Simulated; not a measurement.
The calculation used DFT PBE, scalar-relativistic, plane waves, PAW. Cutoff 420 eV, Γ-centred meshes of about 0.25 Å⁻¹ or finer for metals and 0.3 Å⁻¹ for insulators (2π included), Gaussian smearing. No spin polarisation.

This relaxed Si3Sn2 cell comes from a structure search over trial cells.

```cif
data_structure
_symmetry_space_group_name_H-M 'P-4m2'
_symmetry_Int_Tables_number 115
_cell_length_a 3.9246
_cell_length_b 3.9246
_cell_length_c 7.0609
_cell_angle_alpha 90.000
_cell_angle_beta 90.000
_cell_angle_gamma 90.000
_cell_volume 108.76
loop_
_atom_site_label
_atom_site_type_symbol
_atom_site_symmetry_multiplicity
_atom_site_Wyckoff_symbol
_atom_site_fract_x
_atom_site_fract_y
_atom_site_fract_z
_atom_site_occupancy
Si1 Si 1 a 0.00000 0.00000 0.00000 1
Si2 Si 2 g 0.50000 0.00000 0.78544 1
Sn1 Sn 2 g 0.50000 0.00000 0.35567 1
```

Q: Is it a true minimum?

A: As far as tested, yes. The phonons on a 2×2×1 q mesh of the computed 5-atom cell show no imaginary mode. (Phonon run: 8×8×6 k mesh, Gaussian smearing of 0.10 eV.) With atoms moved at random, it ended within 5 meV/atom of its own energy, in a cell of lower symmetry. The optical modes at Γ run from 57 to 306 cm⁻¹, and the highest mode on the mesh lies at 337 cm⁻¹. Si on a site of symmetry -4m2 has 4 Si at 2.48 Å and 4 Sn at 3.19 Å; Si on a site of symmetry 2mm has 2 Si at 2.48 Å and 5 Sn at 2.95–3.03 Å; around Sn lie 7 Si at 2.95–3.19 Å and 4 Sn at 3.44 Å. The phonon run warned that its eigensolver hadn't fully converged.

Phonons of metals hang on the k mesh and the smearing.

Wall time of the runs, where recorded: PBE cell relaxation (5 atoms), 4.6 min on one thread; PBE phonon run, 8.9 min on 3 threads. They ran on Arm Neoverse N1. Launch command of the longer: `dft run input.yaml --threads 3 --pin off --max-ram 7680MiB --backend cpu --events-out ev --progress --plain --runs-dir out`. This isn't a like-for-like benchmark. The hosts were shared with other jobs. The program was a development build.
